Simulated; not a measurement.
## Relaxing TlBr3

Computed with DFT PBE, scalar-relativistic, plane waves, PAW. Cutoff 420 eV, Γ-centred k mesh, Gaussian smearing, no spin polarisation in the final step.

TlBr3 was placed on the A15 structure type (Pm-3n, No. 223), with Tl in place of Si, Br in place of Cr, at a guessed volume.

```xyz
8
Lattice="7.2695 0.0000 0.0000 0.0000 7.2695 0.0000 0.0000 0.0000 7.2695" Properties=species:S:1:pos:R:3 pbc="T T T"
Tl    0.0000    0.0000    0.0000
Tl    3.6348    3.6348    3.6348
Br    0.0000    3.6348    1.8174
Br    0.0000    3.6348    5.4522
Br    1.8174    0.0000    3.6348
Br    5.4522    0.0000    3.6348
Br    3.6348    5.4522    0.0000
Br    3.6348    1.8174    0.0000
```

Cell and atoms relax at zero pressure; the relaxation can't lower the symmetry of the start.

The zero of energy is the elements' standard structures at the same level; no fitted shifts are applied.

Q: Describe the relaxed structure.

A: It keeps Pm-3n (No. 223). The result has the A15 structure. Conventional cell: a = 6.159 Å. Tl is coordinated by 12 Br at 3.44 Å; Br is coordinated by 2 Br at 3.08 Å, 4 Tl at 3.44 Å and 8 Br at 3.77 Å.

```cif
data_structure
_symmetry_space_group_name_H-M 'Pm-3n'
_symmetry_Int_Tables_number 223
_cell_length_a 6.1586
_cell_length_b 6.1586
_cell_length_c 6.1586
_cell_angle_alpha 90.000
_cell_angle_beta 90.000
_cell_angle_gamma 90.000
_cell_volume 233.58
loop_
_atom_site_label
_atom_site_type_symbol
_atom_site_symmetry_multiplicity
_atom_site_Wyckoff_symbol
_atom_site_fract_x
_atom_site_fract_y
_atom_site_fract_z
_atom_site_occupancy
Tl1 Tl 2 a 0.00000 0.00000 0.00000 1
Br1 Br 6 c 0.00000 0.50000 0.25000 1
```

Q: What are its volume, energy, density and gap?

A: The volume per atom is 29.20 Å³ and the density is 6.31 g/cm³. The energy over the elements is -0.23 eV/atom. The gap on the 6×6×6 mesh is 0 eV (a metal).

The final run used a 6×6×6 mesh on its 8-atom cell and 0.10 eV smearing. For metals, differences of a few meV/atom aren't resolved. Spin–orbit coupling is left out. Symmetry constrained the relaxation, so the result can be a saddle point.

Cost: 3 runs of about 0.98 core-minutes in all, on AMD EPYC 9R45 (Zen 5) (shared hosts).